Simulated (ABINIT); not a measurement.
# GaF (P4/mmm) in ABINIT: equation of state

Aim: energy against volume of GaF in PBE, for its equilibrium volume and stiffness.

All numbers are computed with ABINIT 10.8.3 (patched build); they aren't measurements. Logs are shortened: lines on timing, memory, paths and dates and some standing lists are left out, and cuts for length are marked. The log counts tension as positive stress, the text compression.

## Step 1: The crystal as given

Symmetry: P4/mmm, No. 123, tetragonal system. Conventional cell: a = 2.888 Å, b = 2.888 Å, c = 3.916 Å, α = 90.00°, β = 90.00°, γ = 90.00°. Ga (site symmetry 4/mmm) has 8 F at 2.83 Å and 4 Ga at 2.89 Å as nearest neighbours. Around F (site symmetry 4/mmm) lie 8 Ga at 2.83 Å and 4 F at 2.89 Å.

The cell was built by a generator and needn't be a form met in nature.

## Step 2: Equation of state, PBE

run.abi reads:

```
# Datasets: one volume each
ndtset 7
getwfk -1
scalecart1 3*0.9795861087
scalecart2 3*0.9864848297
scalecart3 3*0.9932883884
scalecart4 3*1.0000000000
scalecart5 3*1.0066227096
scalecart6 3*1.0131594038
scalecart7 3*1.0196128224

# Pseudopotentials
pp_dirpath "./"
pseudos "Ga.GGA_PBE-JTH.xml, F.GGA_PBE-JTH.xml"

# Structure
acell 3*1.0
rprim
     5.4568772814     0.0000000000     0.0000000000
     0.0000000000     5.4568772814     0.0000000000
     0.0000000000     0.0000000000     7.4004148692
ntypat 2
znucl 31 9
natom 2
typat 1 2
xred
     0.0000000000     0.0000000000     0.0000000000
     0.5000000000     0.5000000000     0.5000000000

# Plane-wave basis
ecut 23.0
pawecutdg 45.0
pawxcdev 0

# k points
kptopt 1
ngkpt 9 9 7
nshiftk 1
shiftk 0.0 0.0 0.0

# Exchange and correlation
ixc 11

# Bands and occupations
nband 14
occopt 3
tsmear 0.05 eV

# SCF cycle
nstep 100
tolvrs 1.0e-9

# Output
iomode 3
prtwf 1
prtden 0
prteig 0
prtebands 0
enunit 2
```

Potentials or basis: JTH PAW PBE v2.0.

Run with:

```console
> abinit run.abi > log 2>&1
```

run.abo:

```text
.Version 10.8.3 of ABINIT
 DATASET    1 : space group P4/m m m (#123); Bravais tP (primitive tetrag.)
================================================================================
 Values of the parameters that define the memory need for DATASET  1.
     intxc =       0    ionmov =       0      iscf =      17    lmnmax =      18
     lnmax =       6     mgfft =      32  mpssoang =       3    mqgrid =    3001
     natom =       2  nloc_mem =       2    nspden =       1   nspinor =       1
    nsppol =       1      nsym =      16    n1xccc =       1    ntypat =       2
    occopt =       3   xclevel =       2
       mpw =        1103          nfft =       18432          nkpt =          60
 PAW method is used; the additional fine FFT grid is defined by:
   mgfftf=        45    nfftf =     58320
================================================================================
================================================================================
[... 71 lines left out ...]
 DATASET    7 : space group P4/m m m (#123); Bravais tP (primitive tetrag.)
================================================================================
 Values of the parameters that define the memory need for DATASET  7.
     intxc =       0    ionmov =       0      iscf =      17    lmnmax =      18
     lnmax =       6     mgfft =      36  mpssoang =       3    mqgrid =    3001
     natom =       2  nloc_mem =       2    nspden =       1   nspinor =       1
    nsppol =       1      nsym =      16    n1xccc =       1    ntypat =       2
    occopt =       3   xclevel =       2
       mpw =        1250          nfft =       26244          nkpt =          60
 PAW method is used; the additional fine FFT grid is defined by:
   mgfftf=        48    nfftf =     62208
================================================================================
================================================================================

--------------------------------------------------------------------------------
------------- Echo of variables that govern the present computation ------------
--------------------------------------------------------------------------------
 -outvars: echo values of preprocessed input variables --------
            acell      1.0000000000E+00  1.0000000000E+00  1.0000000000E+00 Bohr
              amu      6.97230000E+01  1.89984032E+01
             ecut      2.30000000E+01 Hartree
           enunit           2
           getwfk          -1
                       outvar_i_n : Printing only first  50 k-points.
              ixc          11
           jdtset        1    2    3    4    5    6    7
                       outvar_i_n : Printing only first  50 k-points.
         kptrlatt        9    0    0      0    9    0      0    0    7
          kptrlen1     4.81093306E+01
          kptrlen2     4.84481399E+01
          kptrlen3     4.87822756E+01
          kptrlen4     4.91118955E+01
          kptrlen5     4.94371494E+01
          kptrlen6     4.97581788E+01
          kptrlen7     5.00751184E+01
            natom           2
            nband          14
           ndtset           7
            ngfft1         24      24      32
            ngfft2         24      24      32
            ngfft3         24      24      32
            ngfft4         24      24      32
            ngfft5         24      24      36
            ngfft6         24      24      36
            ngfft7         27      27      36
          ngfftdg1         36      36      45
          ngfftdg2         36      36      48
          ngfftdg3         36      36      48
          ngfftdg4         36      36      48
          ngfftdg5         36      36      48
          ngfftdg6         36      36      48
          ngfftdg7         36      36      48
             nkpt          60
            nstep         100
             nsym          16
           ntypat           2
                       prtocc : prtvol=0, do not print more k-points.
           occopt           3
        pawecutdg      4.50000000E+01 Hartree
         pawxcdev           0
           prtden           0
        prtebands           0
           prteig           0
            rprim1     5.3454811817E+00  0.0000000000E+00  0.0000000000E+00
                       0.0000000000E+00  5.3454811817E+00  0.0000000000E+00
                       0.0000000000E+00  0.0000000000E+00  7.2493436045E+00
            rprim2     5.3831266556E+00  0.0000000000E+00  0.0000000000E+00
                       0.0000000000E+00  5.3831266556E+00  0.0000000000E+00
                       0.0000000000E+00  0.0000000000E+00  7.3003970020E+00
            rprim3     5.4202528405E+00  0.0000000000E+00  0.0000000000E+00
                       0.0000000000E+00  5.4202528405E+00  0.0000000000E+00
                       0.0000000000E+00  0.0000000000E+00  7.3507461589E+00
            rprim4     5.4568772814E+00  0.0000000000E+00  0.0000000000E+00
                       0.0000000000E+00  5.4568772814E+00  0.0000000000E+00
                       0.0000000000E+00  0.0000000000E+00  7.4004148692E+00
            rprim5     5.4930165950E+00  0.0000000000E+00  0.0000000000E+00
                       0.0000000000E+00  5.4930165950E+00  0.0000000000E+00
                       0.0000000000E+00  0.0000000000E+00  7.4494256678E+00
            rprim6     5.5286865330E+00  0.0000000000E+00  0.0000000000E+00
                       0.0000000000E+00  5.5286865330E+00  0.0000000000E+00
                       0.0000000000E+00  0.0000000000E+00  7.4977999168E+00
            rprim7     5.5639020464E+00  0.0000000000E+00  0.0000000000E+00
                       0.0000000000E+00  5.5639020464E+00  0.0000000000E+00
                       0.0000000000E+00  0.0000000000E+00  7.5455578917E+00
          spgroup         123
           tolvrs      1.00000000E-09
           tsmear      1.83746611E-03 Hartree
            typat      1  2
           useylm           1
                       outvars : Printing only first  50 k-points.
           xangst1     0.0000000000E+00  0.0000000000E+00  0.0000000000E+00
                       1.4143534104E+00  1.4143534104E+00  1.9180937134E+00
           xangst2     0.0000000000E+00  0.0000000000E+00  0.0000000000E+00
                       1.4243139738E+00  1.4243139738E+00  1.9316018607E+00
           xangst3     0.0000000000E+00  0.0000000000E+00  0.0000000000E+00
                       1.4341371393E+00  1.4341371393E+00  1.9449236739E+00
           xangst4     0.0000000000E+00  0.0000000000E+00  0.0000000000E+00
                       1.4438275490E+00  1.4438275490E+00  1.9580654487E+00
           xangst5     0.0000000000E+00  0.0000000000E+00  0.0000000000E+00
                       1.4533895996E+00  1.4533895996E+00  1.9710331475E+00
           xangst6     0.0000000000E+00  0.0000000000E+00  0.0000000000E+00
                       1.4628274588E+00  1.4628274588E+00  1.9838324226E+00
           xangst7     0.0000000000E+00  0.0000000000E+00  0.0000000000E+00
                       1.4721450823E+00  1.4721450823E+00  1.9964686386E+00
            xcart1     0.0000000000E+00  0.0000000000E+00  0.0000000000E+00
                       2.6727405909E+00  2.6727405909E+00  3.6246718022E+00
            xcart2     0.0000000000E+00  0.0000000000E+00  0.0000000000E+00
                       2.6915633278E+00  2.6915633278E+00  3.6501985010E+00
            xcart3     0.0000000000E+00  0.0000000000E+00  0.0000000000E+00
                       2.7101264203E+00  2.7101264203E+00  3.6753730795E+00
            xcart4     0.0000000000E+00  0.0000000000E+00  0.0000000000E+00
                       2.7284386407E+00  2.7284386407E+00  3.7002074346E+00
            xcart5     0.0000000000E+00  0.0000000000E+00  0.0000000000E+00
                       2.7465082975E+00  2.7465082975E+00  3.7247128339E+00
            xcart6     0.0000000000E+00  0.0000000000E+00  0.0000000000E+00
                       2.7643432665E+00  2.7643432665E+00  3.7488999584E+00
            xcart7     0.0000000000E+00  0.0000000000E+00  0.0000000000E+00
                       2.7819510232E+00  2.7819510232E+00  3.7727789459E+00
             xred      0.0000000000E+00  0.0000000000E+00  0.0000000000E+00
                       5.0000000000E-01  5.0000000000E-01  5.0000000000E-01
            znucl       31.00000    9.00000

================================================================================

 chkinp: Checking input parameters for consistency, jdtset=   1.

 chkinp: Checking input parameters for consistency, jdtset=   2.
[... 40 lines left out ...]
 getcut: wavevector=  0.0000  0.0000  0.0000  ngfft=  36  36  45
         ecut(hartree)=     45.000   => boxcut(ratio)=   2.00994

--- Pseudopotential description ------------------------------------------------
- pspini: atom type   1  psp file is ./Ga.GGA_PBE-JTH.xml
 Pseudopotential format is: paw10
 basis_size (lnmax)=  6 (lmn_size= 18), orbitals=   0   0   1   1   2   2
 Spheres core radius: rc_sph= 2.10359248
 Shapefunction is BESSEL type: shapef(r,l)=aa(1,l)*jl(q(1,l)*r)+aa(2,l)*jl(q(2,l)*r)
 Radius for shape functions =  1.80829011
 Compensation charge density is not taken into account in XC energy/potential

- pspini: atom type   2  psp file is ./F.GGA_PBE-JTH.xml
 Pseudopotential format is: paw10
 basis_size (lnmax)=  4 (lmn_size=  8), orbitals=   0   0   1   1
 Spheres core radius: rc_sph= 1.40288605
 Shapefunction is SIN type: shapef(r)=[sin(pi*r/rshp)/(pi*r/rshp)]**2
 Radius for shape functions =  1.20455331
 Compensation charge density is not taken into account in XC energy/potential

   5.86663788E+02                                ecore*ucvol(ha*bohr**3)
--------------------------------------------------------------------------------

[... 1296 lines left out ...]
-Cartesian components of stress tensor (GPa)         [Pressure= -5.4297E+00 GPa]
- sigma(1 1)=  2.85320345E-01  sigma(3 2)=  0.00000000E+00
- sigma(2 2)=  2.85320345E-01  sigma(3 1)=  0.00000000E+00
- sigma(3 3)=  1.57184133E+01  sigma(2 1)=  0.00000000E+00

== END DATASET(S) ==============================================================
================================================================================

 -outvars: echo values of variables after computation  --------
            acell      1.0000000000E+00  1.0000000000E+00  1.0000000000E+00 Bohr
           etotal1    -1.0347477076E+02
           etotal2    -1.0347446884E+02
           etotal3    -1.0347405114E+02
           etotal4    -1.0347353158E+02
           etotal5    -1.0347292550E+02
           etotal6    -1.0347223976E+02
           etotal7    -1.0347148406E+02
            fcart1    -0.0000000000E+00 -0.0000000000E+00 -0.0000000000E+00
                      -0.0000000000E+00 -0.0000000000E+00 -0.0000000000E+00
            fcart2    -0.0000000000E+00 -0.0000000000E+00 -0.0000000000E+00
                      -0.0000000000E+00 -0.0000000000E+00 -0.0000000000E+00
            fcart3    -0.0000000000E+00 -0.0000000000E+00 -0.0000000000E+00
                      -0.0000000000E+00 -0.0000000000E+00 -0.0000000000E+00
            fcart4    -0.0000000000E+00 -0.0000000000E+00 -0.0000000000E+00
                      -0.0000000000E+00 -0.0000000000E+00 -0.0000000000E+00
            fcart5    -0.0000000000E+00 -0.0000000000E+00 -0.0000000000E+00
                      -0.0000000000E+00 -0.0000000000E+00 -0.0000000000E+00
[... 38 lines left out ...]
                       0.0000000000E+00  0.0000000000E+00  0.0000000000E+00
           xangst1     0.0000000000E+00  0.0000000000E+00  0.0000000000E+00
                       1.4143534104E+00  1.4143534104E+00  1.9180937134E+00
           xangst2     0.0000000000E+00  0.0000000000E+00  0.0000000000E+00
                       1.4243139738E+00  1.4243139738E+00  1.9316018607E+00
           xangst3     0.0000000000E+00  0.0000000000E+00  0.0000000000E+00
                       1.4341371393E+00  1.4341371393E+00  1.9449236739E+00
           xangst4     0.0000000000E+00  0.0000000000E+00  0.0000000000E+00
                       1.4438275490E+00  1.4438275490E+00  1.9580654487E+00
           xangst5     0.0000000000E+00  0.0000000000E+00  0.0000000000E+00
                       1.4533895996E+00  1.4533895996E+00  1.9710331475E+00
           xangst6     0.0000000000E+00  0.0000000000E+00  0.0000000000E+00
                       1.4628274588E+00  1.4628274588E+00  1.9838324226E+00
           xangst7     0.0000000000E+00  0.0000000000E+00  0.0000000000E+00
                       1.4721450823E+00  1.4721450823E+00  1.9964686386E+00
             xred      0.0000000000E+00  0.0000000000E+00  0.0000000000E+00
                       5.0000000000E-01  5.0000000000E-01  5.0000000000E-01
 Calculation completed.
```

Wall time 2 min (1 thread of Arm Neoverse V2, shared host); peak memory 0.16 GiB.

What came out:

```
Equilibrium volume                        : 14.80 Å³/atom (rough: see the caveat)
Bulk modulus at fixed shape and positions : 48 GPa (rough)
```

Energy against volume, from the lowest point:
```tsv
volume (Å³/atom)	energy (meV/atom)
15.348	0.00
15.674	4.11
16.001	9.79
16.327	16.86
16.654	25.11
16.981	34.44
17.307	44.72
```

Caveat: pressures at fixed basis lie under the slope of the energies; the minimum lies near or beyond the end of the volumes run; the cell was scaled at fixed shape and fractional positions, which overstates the stiffness of a crystal with free parameters, most of all of layers and chains.
